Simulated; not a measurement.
Computed with DFT PBE, scalar-relativistic, plane waves, PAW. Settings: cutoff 420 eV, Γ-centred meshes spaced at most about 0.3 Å⁻¹, and about 0.25 Å⁻¹ or finer for metals (2π included), Gaussian smearing. No spin polarisation.

All energies are static (0 K, no zero-point motion).

Compare these two cells of Zn2Pb3, each relaxed at this level.

A.

```xyz
5
Lattice="4.1123 0.0000 0.0000 0.0000 4.1123 0.0000 0.0000 0.0000 8.1089" Properties=species:S:1:pos:R:3 pbc="T T T"
Zn    2.0561    0.0000    2.0735
Zn    0.0000    2.0561    6.0354
Pb    0.0000    2.0561    2.9938
Pb    2.0561    0.0000    5.1151
Pb    2.0561    2.0561    0.0000
```

B.

```xyz
10
Lattice="6.7914 0.0000 0.0000 0.0000 6.7914 0.0000 0.0000 0.0000 6.7914" Properties=species:S:1:pos:R:3 pbc="T T T"
Zn    1.6978    1.6978    1.6978
Zn    1.6978    5.0935    5.0935
Zn    5.0935    5.0935    1.6978
Zn    5.0935    1.6978    5.0935
Pb    0.0000    3.3957    3.3957
Pb    0.0000    3.3957    0.0000
Pb    3.3957    0.0000    3.3957
Pb    0.0000    0.0000    3.3957
Pb    3.3957    0.0000    0.0000
Pb    3.3957    3.3957    0.0000
```

Task: Which would you expect to be lower, and how large is the difference?

Result: A is lower, by 122 meV/atom. A has space group P-4m2 (No. 115), 27.4 Å³/atom and no gap on its mesh; B has space group Pn-3m (No. 224), 31.3 Å³/atom and no gap. Counting all near atoms (those within 1.25 times the shortest distance at each site; a plus sign parts nearer from farther groups; a slash parts the counts of unlike sites), A has Zn 7, Pb 4+4/5+6 and B has Zn 6, Pb 4+4. The denser one is the lower, and pressure would at first widen the difference. Even the lower one lies +0.15 eV/atom against the reference forms of the elements (uncorrected), so neither is stable at this level. In A, around Zn lie 7 Pb at 2.92–3.05 Å; Pb on a site of symmetry 2mm has 5 Zn at 3.04–3.05 Å; Pb on a site of symmetry -4m2 is surrounded by 4 Zn at 2.92 Å. In B, around Zn lie 6 Pb at 2.94 Å; Pb is surrounded by 4 Zn at 2.94 Å and 4 Pb at 3.40 Å. Both come from invented guesses. The lowest form computed isn't among them: it has space group P-3m1 (No. 164), 27.6 Å³/atom and lies 16 meV/atom below the best shown.

Spin–orbit coupling, which can matter for Pb, is left out. Cells relaxed within their symmetry can be saddle points. Some candidate types were left out of the draw beforehand, so a known form may be missing.
